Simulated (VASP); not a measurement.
# KTaO3 (001), KO below and TaO2 above, 4 units in VASP, part 3 of 5

How does KTaO3 (001), KO below and TaO2 above, 4 units behave as a surface?

VASP 6.6.1; PBE; plane waves and PAW (K_pv, O, Ta).

So far. Step 3 (Going on with the relaxation): The run ended after 31 ionic steps, 0.018 eV below its first step, once the forces on the free atoms met EDIFFG = -0.03.

### Step 4. Potential and states of the slab

A static run writes the electrostatic potential without exchange and correlation (LVHAR), which is flat in the vacuum and gives the level to count from. The dipole correction cancels the field that unlike faces would set up across the vacuum.

The input, INCAR:

```
SYSTEM = KTaO3
PREC = Normal
ENCUT = 400
EDIFF = 1E-06
NELM = 120
ISMEAR = -1
SIGMA = 0.03
LREAL = Auto
ALGO = Fast
GGA = PE
NBANDS = 104
LORBIT = 11
LWAVE = .FALSE.
LCHARG = .TRUE.
IDIPOL = 3
LDIPOL = .TRUE.
DIPOL = 0.5 0.5 0.506
LVHAR = .TRUE.
LVACPOTAV = .TRUE.
LELF = .TRUE.
NEDOS = 1500
```

The input, POSCAR:

```
KTaO3
1.0
    3.9900000000      0.0000000000      0.0000000000
    0.0000000000      3.9900000000      0.0000000000
    0.0000000000      0.0000000000     31.9650000000
K O Ta
4 12 4
Direct
    0.0000000000      0.0000000000      0.2647534231
    0.0000000000      0.0000000000      0.3976153401
    0.0000000000      0.0000000000      0.5303061743
    0.0000000000      0.0000000000      0.6635156601
    0.5000000000      0.5000000000      0.2713604486
    0.0000000000      0.5000000000      0.3354148100
    0.5000000000      0.0000000000      0.3354148100
    0.5000000000      0.5000000000      0.4040045836
    0.0000000000      0.5000000000      0.4685886274
    0.5000000000      0.0000000000      0.4685886274
    0.5000000000      0.5000000000      0.5362462720
    0.0000000000      0.5000000000      0.6009969689
    0.5000000000      0.0000000000      0.6009969689
    0.5000000000      0.5000000000      0.6680506981
    0.0000000000      0.5000000000      0.7341828528
    0.5000000000      0.0000000000      0.7341828528
    0.5000000000      0.5000000000      0.3290168003
    0.5000000000      0.5000000000      0.4619662309
    0.5000000000      0.5000000000      0.5941903519
    0.5000000000      0.5000000000      0.7254315249
```

The input, KPOINTS:

```
Automatic mesh
0
Gamma
8 8 1
0 0 0
```

PAW data sets: K_pv, O and Ta (PBE family, release 64).

Command:

```console
$ mpirun -np 4 vasp_std
```

Log:

```text
[banner, memory and clock lines left out]
running    4 mpi-ranks, on    1 nodes
 distrk:  each k-point on    4 cores,    1 groups
 distr:  one band on    1 cores,    4 groups

 POSCAR found type information on POSCAR K O Ta
 POSCAR found :  3 types and      20 ions
 LDA part: xc-table for (Slater+PW92), standard interpolation
 POSCAR, INCAR and KPOINTS ok, starting setup
 FFT: planning ... GRIDC
 FFT: planning ... GRID_SOFT
 FFT: planning ... GRID
 WAVECAR not read
 entering main loop
       N       E                     dE             d eps       ncg     rms          rms(c)
DAV:   1     0.896867706668E+03    0.89687E+03   -0.44980E+04  3176   0.828E+02
DAV:   2    -0.819029941314E+02   -0.97877E+03   -0.92595E+03  3848   0.256E+02
DAV:   3    -0.195593042459E+03   -0.11369E+03   -0.11224E+03  4064   0.908E+01
DAV:   4    -0.198134399565E+03   -0.25414E+01   -0.25345E+01  3960   0.147E+01
DAV:   5    -0.198179922394E+03   -0.45523E-01   -0.45491E-01  4336   0.185E+00    0.674E+01
RMM:   6    -0.165025806629E+03    0.33154E+02   -0.99990E+01  3725   0.216E+01    0.267E+01
RMM:   7    -0.163590705068E+03    0.14351E+01   -0.61884E+00  4138   0.598E+00    0.149E+01
RMM:   8    -0.163135814404E+03    0.45489E+00   -0.21764E+00  4128   0.381E+00    0.278E+00
RMM:   9    -0.163003459653E+03    0.13235E+00   -0.27079E-01  4279   0.122E+00    0.828E-01
RMM:  10    -0.162978452899E+03    0.25007E-01   -0.89710E-02  4226   0.688E-01    0.590E-01
RMM:  11    -0.162962081049E+03    0.16372E-01   -0.18160E-02  4262   0.290E-01    0.370E-01
RMM:  12    -0.162955491966E+03    0.65891E-02   -0.68382E-03  4248   0.198E-01    0.152E-01
RMM:  13    -0.162950750998E+03    0.47410E-02   -0.48386E-03  4216   0.140E-01    0.103E-01
RMM:  14    -0.162950689954E+03    0.61044E-04   -0.11782E-03  4395   0.629E-02    0.574E-02
RMM:  15    -0.162951723685E+03   -0.10337E-02   -0.13548E-03  4279   0.617E-02    0.264E-02
RMM:  16    -0.162952102297E+03   -0.37861E-03   -0.27971E-04  4379   0.297E-02    0.211E-02
RMM:  17    -0.162952645972E+03   -0.54368E-03   -0.13352E-04  4336   0.185E-02    0.118E-02
RMM:  18    -0.162953015712E+03   -0.36974E-03   -0.44285E-05  4057   0.101E-02    0.722E-03
RMM:  19    -0.162953346009E+03   -0.33030E-03   -0.44747E-05  3976   0.873E-03    0.422E-03
RMM:  20    -0.162953468227E+03   -0.12222E-03   -0.17295E-05  3926   0.613E-03    0.411E-03
RMM:  21    -0.162953534593E+03   -0.66366E-04   -0.51447E-06  3681   0.378E-03    0.186E-03
RMM:  22    -0.162953586245E+03   -0.51652E-04   -0.25597E-06  3525   0.260E-03    0.136E-03
RMM:  23    -0.162953608364E+03   -0.22119E-04   -0.90548E-07  3342   0.169E-03    0.702E-04
RMM:  24    -0.162953620086E+03   -0.11722E-04   -0.41083E-07  3252   0.111E-03    0.450E-04
RMM:  25    -0.162953622780E+03   -0.26944E-05   -0.85279E-08  2723   0.648E-04    0.163E-04
RMM:  26    -0.162953623930E+03   -0.11500E-05   -0.30503E-08  2689   0.555E-04    0.220E-04
RMM:  27    -0.162953624235E+03   -0.30476E-06   -0.18976E-09  2234   0.373E-04
|                                                                             |
|           W    W    AA    RRRRR   N    N  II  N    N   GGGG   !!!           |
|           W    W   A  A   R    R  NN   N  II  NN   N  G    G  !!!           |
|           W    W  A    A  R    R  N N  N  II  N N  N  G       !!!           |
|           W WW W  AAAAAA  RRRRR   N  N N  II  N  N N  G  GGG   !            |
|           WW  WW  A    A  R   R   N   NN  II  N   NN  G    G                |
|           W    W  A    A  R    R  N    N  II  N    N   GGGG   !!!           |
|                                                                             |
|     Did not find any points to average over, which means that no vacuum     |
|     field-free region was found. Please increase the size of  your cell     |
|     in the dimension of the dipole correction to obtain accurate            |
|     workfunction values.                                                    |
|                                                                             |

   1 F= -.16295362E+03 E0= -.16295362E+03  d E =-.554904E-10
```

Elapsed: 98 s, on 4 MPI ranks of Intel Xeon Platinum 8488C (Sapphire Rapids), shared host; peak memory 0.87 GiB.

OUTCAR, selected parts (step 4):

```text
The static configuration has the point symmetry C_4v.

 Found     15 irreducible k-points:

   k-points           NKPTS =     15   k-points in BZ     NKDIM =     15   number of bands    NBANDS=    104

   NELECT =     120.0000    total number of electrons

 dipolmoment           0.000000      0.000000      0.169423 electrons x Angstroem

 E-fermi :  -1.2125

 k-point     1 :       0.0000    0.0000    0.0000
  band No.  band energies     occupation
    ...
     56      -2.8302      2.00000
     57      -2.7383      2.00000
     58      -2.7383      2.00000
     59      -2.6861      2.00000
     60      -2.6861      2.00000
     61      -0.0395      0.00000
     62       0.1391      0.00000
     63       0.2346      0.00000
     64       0.4335      0.00000
     65       1.1477      0.00000
    ...

 k-point     2 :       0.1250    0.0000    0.0000
  band No.  band energies     occupation
    ...
     56      -3.0362      2.00000
     57      -3.0030      2.00000
     58      -2.9370      2.00000
     59      -2.9114      2.00000
     60      -2.8933      2.00000
     61       0.4054      0.00000
     62       0.5867      0.00000
     63       0.6769      0.00000
     64       0.8745      0.00000
     65       1.1474      0.00000
    ...

  Total       -9.3674701     -9.3674701     -7.6117702      0.0000000      0.0000000      0.0000000
  in kB      -29.4925551    -29.4925551    -23.9649070      0.0000000      0.0000000      0.0000000
  external PRESSURE =     -27.6500057 kB  Pullay stress =       0.0000000 kB

 POSITION                                       TOTAL-FORCE (eV/Angst)
 -----------------------------------------------------------------------------------
      0.00000      0.00000      8.46284         0.000000      0.000000     -0.025929
      0.00000      0.00000     12.70977         0.000000     -0.000000      0.004469
      0.00000      0.00000     16.95124         0.000000     -0.000000     -0.029241
      0.00000      0.00000     21.20928         0.000000     -0.000000     -0.004038
      1.99500      1.99500      8.67404         0.000000     -0.000000      0.012959
      0.00000      1.99500     10.72153         0.000000     -0.000000     -0.002682
      1.99500      0.00000     10.72153         0.000000      0.000000     -0.002682
      1.99500      1.99500     12.91401         0.000000     -0.000000     -0.009691
      0.00000      1.99500     14.97844        -0.000000      0.000000      0.017204
      1.99500      0.00000     14.97844         0.000000     -0.000000      0.017204
      1.99500      1.99500     17.14111        -0.000000     -0.000000      0.002508
      0.00000      1.99500     19.21087         0.000000     -0.000000      0.000297
      1.99500      0.00000     19.21087         0.000000     -0.000000      0.000297
      1.99500      1.99500     21.35424         0.000000     -0.000000      0.008326
      0.00000      1.99500     23.46815         0.000000      0.000000      0.018959
      1.99500      0.00000     23.46815         0.000000      0.000000      0.018959
      1.99500      1.99500     10.51702         0.000000     -0.000000      0.025173
      1.99500      1.99500     14.76675         0.000000     -0.000000     -0.005910
      1.99500      1.99500     18.99329        -0.000000     -0.000000     -0.026138
      1.99500      1.99500     23.18842         0.000000      0.000000     -0.020045
 -----------------------------------------------------------------------------------
    total drift:                                0.000000      0.000000     -0.034882

  FREE ENERGIE OF THE ION-ELECTRON SYSTEM (eV)
  ---------------------------------------------------
  free  energy   TOTEN  =      -162.9536242352 eV

  energy  without entropy=     -162.9536242351  energy(sigma->0) =     -162.95362424

 vacuum level on the upper side and lower side of the slab         3.739         1.814

 total charge
# of ion       s       p       d       tot
------------------------------------------
    1        0.068   6.095   0.089   6.252
    2        0.086   6.166   0.119   6.372
    3        0.087   6.170   0.121   6.379
    4        0.087   6.169   0.121   6.378
    5        1.594   3.447   0.000   5.041
    6        1.585   3.517   0.000   5.101
    7        1.585   3.517   0.000   5.101
    8        1.591   3.481   0.000   5.071
    9        1.585   3.514   0.000   5.099
   10        1.585   3.514   0.000   5.099
   11        1.590   3.482   0.000   5.073
   12        1.585   3.513   0.000   5.098
   13        1.585   3.513   0.000   5.098
   14        1.591   3.485   0.000   5.076
   15        1.585   3.480   0.000   5.064
   16        1.585   3.480   0.000   5.064
   17        0.685   1.124   3.397   5.206
   18        0.675   1.120   3.357   5.152
   19        0.674   1.118   3.358   5.151
   20        0.672   1.042   3.374   5.089
--------------------------------------------------
tot         22.079  70.948  13.938 106.966

[... 6 parts as in an earlier step ...]

[... 6 further parts left out ...]
```

This step gave:

```
electronic cycles                                 : 27
Fermi energy                                      : -1.212 eV
dipole moment                                     : 0, 0, 0.1694 e·Å
vacuum levels                                     : 3.739, 1.814 eV
ionisation potentials of the upper and lower face : 5.553, 3.628 eV
electron affinities of the upper and lower face   : 3.778, 1.854 eV
gap on the k-mesh                                 : 1.774 eV
least direct gap on the k-mesh                    : 2.647 eV
```

The density of states has structure finer than the step of the table below, so its rows give means over 1 eV, whole bins alone (the curve runs from -12.0 to 9.69 eV). Peaks (eV: height): total -11.5: 31.4, -11.3: 30.6, -11.1: 31.9, -3.4: 28.6; K s 6.6: 0.506, 7.8: 0.538, 8.3: 0.885, 9.2: 0.574; K p -11.5: 30.5, -11.3: 29.7, -11.1: 31.1; K d 8.3: 4.77, 8.9: 6.17, 9.2: 8.40; O s 6.6: 0.641, 7.6: 0.631, 7.8: 0.716, 8.3: 0.686.

Means over bins of 0.090 eV. Table of density of states by energy, zero at the valence-band top; means over each step; 7 of 9 lines; values in states/eV/cell:

```tsv
energy (eV)	total	K s	K p	K d	O s	O p	Ta s
-11	14.1	2.8e-4	13.7	5.2e-4	0.110	0.0525	0.00265
-10	0	0	0	0	0	0	0
-9	0	0	0	0	0	0	0
-8	0	0	0	0	0	0	0
-7	0	0	0	0	0	0	0
-6	1.21	1.2e-4	0.00143	0.00121	0.00191	0.623	0.231
-5	7.87	0.0240	0.0319	0.0115	0.0365	4.04	0.878
-4	13.4	0.138	0.287	0.0569	0.0597	6.60	0.431
-3	17.0	0.0646	0.340	0.126	0.0516	9.01	0.242
-2	15.2	0.0533	0.216	0.116	0.0711	9.43	0.194
-1	16.0	0.0262	0.153	0.121	0.0369	11.1	0.0218
0	1.25	3.4e-4	0.00258	0.00498	0.00105	0.940	3.6e-6
1	0	0	0	0	0	0	0
2	0.476	6.1e-5	1.1e-4	0.00423	1.0e-4	0.0279	9.8e-5
3	4.61	0.0186	0.0194	0.0463	0.0213	0.545	0.00886
4	11.1	0.0610	0.0882	0.0988	0.0636	1.72	0.0499
5	11.6	0.0721	0.135	0.172	0.0750	1.93	0.0830
6	4.27	0.139	0.0876	0.133	0.111	0.264	0.0547
7	8.81	0.337	0.273	0.688	0.447	0.548	0.272
8	12.6	0.528	0.604	2.80	0.560	1.09	0.266
9	13.9	0.452	0.857	6.11	0.374	1.41	0.0741
```

The planar average of the electrostatic potential oscillates, so the rows of the table below give means over windows of 2 Å about each position, cut where the curve ends. Its maxima inside the range that stand out by 2 % of the span (Å: eV): 7.9: 3.22, 9.3: 1.82, 12.2: 3.58, 13.5: 1.99, 16.5: 3.31, 17.8: 1.73, 20.7: 3.00, 22.0: 1.46. Its minima: 7.4: 2.75, 8.7: -0.0768, 10.7: -9.89, 13.0: 0.276, 14.9: -10.0, 17.2: 0.0402, 19.2: -10.3, 21.4: -0.228, 23.4: -9.70.

Zero at the Fermi level. Table of planar average of the electrostatic potential by height; means over each step:

height (Å), planar average of the electrostatic potential (eV) and a bar from the least value:
```
        0        3.3 ########################
        2        3.0 #######################
        4        3.0 #######################
        6        3.0 #######################
        8        2.0 ###################
       10       -3.3 
       12        1.0 ################
       14       -2.2 ####
       16       -0.4 ###########
       18       -1.3 ########
       20       -1.9 #####
       22       -0.4 ##########
       24       -2.0 #####
       26        4.9 ##############################
       28        5.0 ##############################
       30        5.0 ##############################
```

Density of states in the PAW spheres, an atom over height of the layer and energy from the Fermi level.

Values in states/eV, 22 rows by 16 columns, each cell a mean:
```
0.00 0.00 0.00 0.00 0.00 0.00 0.00 0.00 0.00 0.00 0.00 0.00 0.00 0.00 0.00 0.00
0.00 0.00 0.00 0.00 0.00 0.00 0.00 0.00 0.00 0.00 0.00 0.00 0.00 0.00 0.00 0.00
0.00 0.00 0.00 0.01 0.00 0.00 0.00 0.00 0.00 0.00 0.00 0.00 0.00 0.00 0.00 0.02
0.00 0.00 0.00 0.24 0.00 0.00 0.00 0.18 0.00 0.00 0.00 0.01 0.00 0.00 0.00 0.24
0.05 0.72 0.02 0.87 0.03 0.64 0.02 0.58 0.02 0.12 0.01 0.27 0.01 0.01 0.02 0.44
0.09 1.29 0.13 1.36 0.10 0.70 0.09 0.96 0.05 0.75 0.04 0.76 0.04 0.34 0.07 0.87
0.08 0.78 0.21 1.08 0.16 1.30 0.26 1.48 0.13 0.84 0.18 1.24 0.09 0.95 0.14 1.27
0.07 1.14 0.61 0.55 0.10 0.90 0.45 0.82 0.15 1.29 0.28 1.20 0.15 0.67 0.34 1.08
0.11 2.24 1.26 0.47 0.07 1.07 0.66 0.43 0.07 0.54 0.39 0.69 0.09 0.38 0.39 0.62
0.08 0.70 0.87 0.56 0.09 0.52 0.66 0.53 0.07 0.70 0.62 0.49 0.07 0.67 0.75 0.61
0.10 0.64 1.30 0.79 0.14 0.62 0.97 0.63 0.12 0.81 0.83 0.57 0.08 0.59 0.89 0.59
0.14 0.76 1.60 0.82 0.20 0.92 1.63 0.95 0.21 1.52 1.62 0.83 0.17 1.16 1.55 0.77
0.08 0.27 0.82 0.44 0.15 0.46 0.84 0.47 0.16 0.63 1.10 0.61 0.20 1.05 1.11 0.50
0.03 0.17 1.48 0.74 0.13 0.97 1.55 0.58 0.14 0.43 0.86 0.45 0.17 1.06 1.33 0.51
0.01 0.07 0.26 0.07 0.03 0.50 0.97 0.36 0.08 0.31 1.32 0.71 0.11 0.61 0.98 0.39
0.00 0.01 1.13 0.53 0.01 0.14 0.66 0.21 0.02 0.51 0.82 0.15 0.02 0.74 0.87 0.22
0.00 0.01 0.87 0.40 0.01 0.12 1.32 0.55 0.02 0.46 1.39 0.43 0.02 0.63 1.60 0.58
0.00 0.00 0.11 0.05 0.00 0.00 0.54 0.24 0.00 0.02 0.98 0.45 0.01 0.04 0.47 0.20
0.00 0.00 0.00 0.00 0.00 0.00 0.00 0.00 0.00 0.00 0.25 0.12 0.00 0.01 0.00 0.00
0.00 0.00 0.00 0.00 0.00 0.00 0.00 0.00 0.00 0.00 0.00 0.00 0.00 0.00 0.00 0.00
0.00 0.00 0.00 0.00 0.00 0.00 0.00 0.00 0.00 0.00 0.00 0.00 0.00 0.00 0.00 0.00
0.00 0.00 0.00 0.00 0.00 0.00 0.00 0.00 0.00 0.00 0.00 0.00 0.00 0.00 0.00 0.00
```
Columns: height of the layer (Å) from 8.5 to 23.5 (not evenly spaced); rows upwards: energy from the Fermi level (eV) from -7.9 to 0.5.

Valence density in the ca plane at fractional y = 0.500, with atoms of O and Ta within 0.2 Å of it. It is the smooth field of the valence electrons, not physical close to the nuclei.

Ten even steps from '0' (0.0 e/Å³) to '9' (7.1 e/Å³), each cell a mean:
```
00000026620000000147510000000157400000000000
00000001100000000012100000000012100000000000
00000000000000000000000000000000000000000000
13420000000013310000000024210000000000000000
27951000000049831000000169620000000000000000
15731000000036620000000147410000000000000000
01110000000001100000000011100000000000000000
00000001000000000001000000000001000000000000
00000013310000000024300000000134200000000000
00000039830000000159710000000279510000000000
```
Columns run along c (16.0 Å, from fractional 0.38 to 0.88 of the cell), rows up along a (4.0 Å). Atoms in or near the plane, at fractional coordinates: O at (0.40, 0.50), O at (0.47, 0.00), O at (0.54, 0.50), O at (0.60, 0.00), O at (0.67, 0.50), O at (0.73, 0.00), Ta at (0.46, 0.50), Ta at (0.59, 0.50), Ta at (0.73, 0.50).

Electrostatic potential energy in the ca plane at fractional y = 0.500, with atoms of O and Ta within 0.2 Å of it. With pseudopotentials it is smooth inside the atoms' cores, unlike the true potential.

Ten even steps from '0' (-51 eV) to '9' (4 eV), each cell a mean:
```
99999999999999999950079999999830189999999710
99999999999999999987799999999886899999999876
99999999999999998766789999998766789999998666
99999999999995367644568984477544578963576544
99999999999960026533457840046433468710065433
99999999999981037543468950056433468830276434
99999999999998888655678998887655679997887555
99999999999999999877789999999877899999998777
99999999999999999973489999999963599999999843
99999999999999999930059999999810089999999600
```
Columns run along c (16.0 Å, from fractional 0.12 to 0.62 of the cell; values clipped at the 3rd and 97th percentile), rows up along a (4.0 Å). Atoms in or near the plane, at fractional coordinates: O at (0.27, 0.50), O at (0.34, 0.00), O at (0.40, 0.50), O at (0.47, 0.00), O at (0.54, 0.50), O at (0.60, 0.00), Ta at (0.33, 0.50), Ta at (0.46, 0.50), Ta at (0.59, 0.50).

ELF in the ca plane at fractional y = 0.500, with atoms of O and Ta within 0.2 Å of it. It is the smooth field of the valence electrons, not physical close to the nuclei.

Values, 6 rows by 16 columns, each cell a mean:
```
0.73 0.69 0.09 0.10 0.65 0.74 0.18 0.07 0.50 0.75 0.53 0.16 0.00 0.00 0.00 0.00
0.27 0.24 0.42 0.51 0.21 0.31 0.30 0.60 0.19 0.36 0.20 0.19 0.00 0.00 0.00 0.00
0.02 0.09 0.72 0.68 0.09 0.05 0.61 0.68 0.22 0.02 0.05 0.04 0.00 0.00 0.00 0.00
0.04 0.09 0.70 0.71 0.09 0.06 0.56 0.75 0.20 0.05 0.06 0.12 0.00 0.00 0.00 0.00
0.45 0.40 0.26 0.35 0.35 0.50 0.20 0.41 0.25 0.56 0.32 0.20 0.00 0.00 0.00 0.00
0.71 0.71 0.10 0.09 0.69 0.71 0.22 0.03 0.57 0.69 0.57 0.14 0.00 0.00 0.00 0.00
```
Columns run along c (16.0 Å, from fractional 0.45 to 0.95 of the cell), rows up along a (4.0 Å). Atoms in or near the plane, at fractional coordinates: O at (0.47, 0.00), O at (0.54, 0.50), O at (0.60, 0.00), O at (0.67, 0.50), O at (0.73, 0.00), Ta at (0.46, 0.50), Ta at (0.59, 0.50), Ta at (0.73, 0.50).

The map of layer states is cut here 0.5 eV above the Fermi level, so it leaves out the states above that.

The vacuum level lies 5.55 eV above the highest filled level at the upper face; the two faces differ by 1.92 eV, the step that the slab's dipole of 0.169 e·Å makes.

VASP counts the dipole in electrons times Å, so a positive number points the physical dipole along −c.

The program found no field-free point at its default tolerance, but its printed level agrees with the flat part of the planar average.

(Part 3 of 5 ends here.)

[Lines on the potential files, build, host, timing and source positions are cut from VASP's logs without a mark.]

[Logs are printed without paths, hosts, clocks, repeated set-up lines and the standing remarks that a program may print on its own settings, such as how far it seeks lower states.]

[Hosts, paths, dates, database ids (printed as entryN), source tags and the programs' standing remarks are cut or masked in the printed files.]

[In band tables of VASP the shares of atoms and orbitals are scaled to a sum of 1 inside the atoms' spheres.]

[Runs that stopped without an error message from VASP are left out.]
